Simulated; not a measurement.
# Ni (Ni (110), 5 layers): a single-point run

Aim: a sound single-point run of Ni (Ni (110), 5 layers). The structure is shown as the input types it.

Computed with an electronic-structure code (DFT, PBE, PAW with the program's default frozen-core files, scalar-relativistic, unless a step's input says otherwise).

### Step 1. The system as given

Symmetry: Pmmm, No. 47, orthorhombic system. The conventional cell has a = 2.488 Å, b = 3.519 Å, c = 20.976 Å, α = 90.00°, β = 90.00°, γ = 90.00°. Around Ni (site symmetry mm2) lie 7 Ni at 2.39 to 2.49 Å. Around Ni (site symmetry mm2) lie 11 Ni at 2.42 to 2.57 Å. Ni (site symmetry mmm) has 12 Ni at 2.39 to 2.51 Å as nearest neighbours.

Structure file:

```cif
data_structure
_symmetry_space_group_name_H-M 'P 1'
_symmetry_Int_Tables_number 1
_cell_length_a 2.4880
_cell_length_b 3.5186
_cell_length_c 20.9761
_cell_angle_alpha 90.000
_cell_angle_beta 90.000
_cell_angle_gamma 90.000
_cell_volume 183.63
loop_
_atom_site_label
_atom_site_type_symbol
_atom_site_fract_x
_atom_site_fract_y
_atom_site_fract_z
_atom_site_occupancy
Ni1 Ni 0.00000 0.00000 0.38604 1
Ni2 Ni 0.50000 0.50000 0.43867 1
Ni3 Ni 0.00000 0.00000 0.50000 1
Ni4 Ni 0.50000 0.50000 0.56133 1
Ni5 Ni 0.00000 0.00000 0.61396 1
```

### Step 2. Input and run

input.yaml reads:

```yaml
crystal:
  lattice:
    - [2.4880369134, 0.0, 0.0]
    - [0.0, 3.5186155466, 0.0]
    - [0.0, 0.0, 20.9761]
  atoms:
    - { symbol: Ni, position: [0.0, 0.0, 0.3860411454], spin: 1.0 }
    - { symbol: Ni, position: [0.5, 0.5, 0.43866702], spin: 1.0 }
    - { symbol: Ni, position: [0.0, 0.0, 0.5000002784], spin: 1.0 }
    - { symbol: Ni, position: [0.5, 0.5, 0.5613327553], spin: 1.0 }
    - { symbol: Ni, position: [0.0, 0.0, 0.6139588009], spin: 1.0 }
magnetization:
  spin_polarized: true
kpoints:
  mp_grid: { grid: [15, 10, 1] }
scf:
  occupations: { method: gaussian, width: 2.0 }
  max_iter: 75
hamiltonian:
  xc: pbe
  pseudopotentials: { kind: paw }
output:
  forces: true
  stress: true
  eigenvalues: true
efield:
  axis: 3
  amplitude: 0.2
  dipole_correction: true
```

Started as:

```
$ dft run input.yaml --threads 3 --pin off --max-ram 9216MiB --backend cpu --events-out ev --progress --plain --runs-dir out
```

What it wrote (excerpt; [...] marks lines left out):

```text
band count auto-derived: 76 (N_el = 90.0; filled up to band 45; 57 by the electrons, moments and atoms)
[...]
Pseudopotentials: kind: paw
Pseudopotential: Ni, paw, valence charge 18, recommended cutoff 420 eV (normal)
Functional definition: PBE
[...]
Crystal: 5 atoms, lattice volume = 183.634 Å³
Basis set: ecut = 420 eV, 3581 PW (Γ), exchange–correlation on 36×48×288 points (8 copies of the dense FFT grid, shifted against one another)
Bands: 76, of which v1, the nominal top of the filled ones, is band 45 counted from 1 (44 counted from 0)
Symmetry: 4 space group operations
k-points: 48 of 150
[...]
Starting moments: Σ|m| = 5 μB on 5 of 5 sites
[...]
SCF iter   1: F=—  HF=-29200.469132 eV  |F-HF|=—  |Δ(HF+E_count)|=         —  Δρ=7.28e-2 (↑7.28e-2 ↓5.14e-2)  dr2=4.80e0  dr2_m=6.23e0  M=0.983 μB ∫|m|=1.013 μB  β_m=0.37  ethr=3.10e-3  p=0.072 e·Å  D=7.05e-2 V/Å  ΔV_dip=-1.48 eV  dr2_dipole=1.30e-4  V_vac-E_F(+/−)=7.74/5.58 eV  ⟨swp⟩=9.4 [...]
spin=Collinear: LDOS preconditioning applied to the charge; magnetization (m = ρ↑ − ρ↓) channel mixes plain (no charge-response kernel on spin).
[...]
density mixer auto → msr1: a metal under ldos (density of states about μ 2.19 of a free-electron gas's, 38 screened modes)
[...]
SCF iter  14: F=-29203.292572 eV  HF=-29203.292572 eV  |F-HF|=4.81e-9  |Δ(HF+E_count)|=   8.05e-9  Δρ=7.40e-7 (↑7.40e-7 ↓6.75e-7)  dr2=3.38e-9  dr2_m=3.54e-12  M=0.000 μB ∫|m|=0.000 μB  ethr=3.67e-12  p=0.079 e·Å  D=7.80e-2 V/Å  ΔV_dip=-1.64 eV  dr2_dipole=2.32e-10  [...]
WARN: efield: at this solve's end the planar-averaged density reaches 2.38e-5 e/Å³ inside the ramp window [0.9023, 0.0977] (bound 1e-5 e/Å³); by the running means of the window's planes the mean density over a ramp is at most 1.77e-5 e/Å³, which is held to the bound (the quickstart, § The [...]
WARN: the starting moments were not kept: the SCF closed with an absolute magnetisation of 6.3e-6 μB, where they sum to 5 μB in size (5 sites). That is at most 0.1 of that sum. Measured as dr2_m measures the in/out step, that magnetisation stands 1.7e-11 eV from none, at or under the [...]
SCF converged after 14 iterations
Magnetization: 0.0000 μB (45.0000 up, 45.0000 down)
Absolute magnetization: 0.0000 μB (∫|ρ↑−ρ↓|, with the PAW one-centre terms)
Spin contamination: 0.0000 ħ² per cell (⟨S²⟩ above its minimum at these occupations)
Per-site moments (μB) at R_I (Å): [(1.684418007049192e-6, 0.9860474950100364), (6.384771580460629e-7, 0.998668309893843), (4.796090148980744e-7, 0.9860422125725529), (3.3440552103034887e-7, 0.9986689845338966), (1.4254306178567539e-6, 0.9860422125725529)]
Free energy (F): -29203.292572 eV
[...]
E sigma→0 (E₀):  -29197.329907 eV
Entropy (-TS):   -11.925330 eV (-2385.066 meV/atom)
Fermi energy:    2.325469 eV
Dipole field:    D = 0.078053 V/Å  (p = 0.079210 e·Å, saw-weighted, corrected)
Work function:   not extracted (applied field tilts the vacuum); planar V_es + V_field profile in the machine report
Levels:          The Fermi level and band energies are counted from a zero that moves with the ramp; work functions are not
Vacuum region:   at the solve's end the planar-averaged density reaches 2.38e-5 e/Å³ inside the ramp window [0.9023, 0.0977] (bound 1e-5 e/Å³); by the running means of the window's planes the mean density over a ramp is at most 1.77e-5 e/Å³, which is held to the bound (the quickstart, § [...]
--- Forces (eV/Å), atoms counted from 1 ---
  atom   1  Ni     0.00000000     0.00000000    -0.80106169
  atom   2  Ni     0.00000000     0.00000000     0.05773143
  atom   3  Ni     0.00000000     0.00000000     0.00296120
  atom   4  Ni     0.00000000     0.00000000    -0.06231178
  atom   5  Ni     0.00000000     0.00000000     0.80275921
[...]
--- Stress (GPa, compression-positive) ---
        2.775605       0.000000       0.000000
        0.000000       2.554431       0.000000
        0.000000       0.000000       3.211270
  P = ⅓ Tr σ = 2.8471 GPa (28.471 kbar)
--- Band table (eV; the first three rows and the last of 96) ---
[...]
```

Wall time 2.1 min (3 threads of Arm Neoverse V1, shared host); peak memory 1.2 GiB.

### Step 3. A second look at the input

This run ends as converged, with warnings (seeded moment not kept, vacuum density over bound). Its log warns: «efield: at this solve's end the planar-averaged density reaches 2.38e-5 e/Å³ inside the ramp window [0.9023, 0.0977] (bound 1e-5 e/Å³) ...»

In the input, scf.occupations.method is gaussian; scf.occupations.width is 2.0. A smearing of this width stands for electrons at many thousands of kelvin; it empties bonding states and fills antibonding ones.

To check: set scf.occupations.method to fermi_dirac and scf.occupations.width to 0.05.

### Step 4. Second run, to compare

Besides the cure, the input differs in scf.max_iter.

input.yaml, as its differences from that of step 2:

```diff
@@ -16,4 +16,3 @@
 scf:
-  occupations: { method: gaussian, width: 2.0 }
-  max_iter: 75
+  occupations: { method: fermi_dirac, width: 0.05 }
 hamiltonian:
```

Started as:

```
$ dft run input.yaml --threads 3 --pin off --max-ram 9216MiB --backend cpu --events-out ev --progress --plain --runs-dir out
```

The main lines of its log:

```text
[...]
Basis set: ecut = 420 eV, 3581 PW (Γ), exchange–correlation on 36×48×288 points (8 copies of the dense FFT grid, shifted against one another)
[...]
k-points: 48 of 150
[...]
SCF iter   1: F=—  HF=-29191.512651 eV  |F-HF|=—  |Δ(HF+E_count)|=         —  Δρ=2.07e-2 (↑1.64e-2 ↓2.07e-2)  dr2=5.08e0  dr2_m=2.34e-1  M=4.600 μB ∫|m|=4.816 μB  β_m=1.00  ethr=3.10e-3  p=0.072 e·Å  D=7.05e-2 V/Å  ΔV_dip=-1.48 eV  dr2_dipole=4.81e-5  V_vac-E_
[...]
preconditioner: auto → LDOS  [metal: Δε(μ)=0.006 eV  Ē_g=7.317 eV  σ=0.050 eV  W_gap=0.03  n_scr=38 (ndim 8)  ℏωp=19.4 eV  f_vac=0.625  D(μ)=11.11/eV (n_scr^D=118)]
[...]
SCF iter   2: F=—  HF=-29192.089037 eV  |F-HF|=—  |Δ(HF+E_count)|=   5.76e-1  Δρ=1.56e-2 (↑8.92e-3 ↓1.56e-2)  dr2=1.36e0  dr2_m=3.68e-2  M=4.178 μB ∫|m|=4.604 μB  β_m=0.33  ethr=3.10e-3  p=0.073 e·Å  D=7.15e-2 V/Å  ΔV_dip=-1.50 eV  dr2_dipole=2.43e-5  V_vac-E_
[...]
SCF iter  13: F=—  HF=-29196.158767 eV  |F-HF|=—  |Δ(HF+E_count)|=   1.36e-8  Δρ=3.79e-6 (↑1.38e-6 ↓3.79e-6)  dr2=2.07e-8  dr2_m=6.53e-9  M=3.576 μB ∫|m|=4.032 μB  β_m=0.78  ethr=1.07e-9  p=0.075 e·Å  D=7.37e-2 V/Å  ΔV_dip=-1.55 eV  dr2_dipole=6.19e-10  V_vac-
SCF iter  14: F=-29196.158767 eV  HF=-29196.158767 eV  |F-HF|=4.64e-8  |Δ(HF+E_count)|=   4.25e-8  Δρ=2.97e-6 (↑8.59e-7 ↓2.97e-6)  dr2=4.38e-8  dr2_m=3.14e-9  M=3.576 μB ∫|m|=4.032 μB  ethr=2.30e-11  p=0.075 e·Å  D=7.37e-2 V/Å  ΔV_dip=-1.55 eV  dr2_dipole=6.43
[...]
SCF converged after 14 iterations
Magnetization: 3.5756 μB (46.7878 up, 43.2122 down)
[...]
Free energy (F): -29196.158767 eV
[...]
E sigma→0 (E₀):  -29196.121949 eV
[...]
Fermi energy:    2.236538 eV
Dipole field:    D = 0.073771 V/Å  (p = 0.074865 e·Å, saw-weighted, corrected)
[...]
  P = ⅓ Tr σ = -1.0223 GPa (-10.223 kbar)
[...]
```

Wall time 88 s (3 threads of Arm Neoverse V1, shared host); peak memory 0.93 GiB.

| run | ending | energy change | abs. moment (μB) | force (eV/Å) | cycles | time |
| --- | --- | --- | --- | --- | --- | --- |
| first try | converged | -241.6 meV/atom (σ→0) | 0.00 | 0.80 | 14 | 2.1 min |
| second try | converged | 0 | 4.03 | 0.02 | 14 | 88 s |

### Step 5. Summary of results

| quantity | value |
| --- | --- |
| first try | converged, 14 SCF cycles |
| fault in the input | smearing far too wide |
| second try | converged, 14 SCF cycles |
| energy (zero set by the potentials) | -29196.1588 eV |
| absolute moment | 4.03 μB |
| largest force | 0.016 eV/Å |

What this shows: Both runs converge, but the first lies -241.6 meV/atom from the second (σ→0 energies, a poor extrapolation at such a width); on mending, the absolute moment goes from 0.00 to 4.03 μB, the largest force goes from 0.80 to 0.02 eV/Å. The second, on usual settings, is the one to trust of the two, though its own convergence isn't tested here. The largest force in the second run is 0.016 eV/Å, so the atoms are close to their relaxed places.
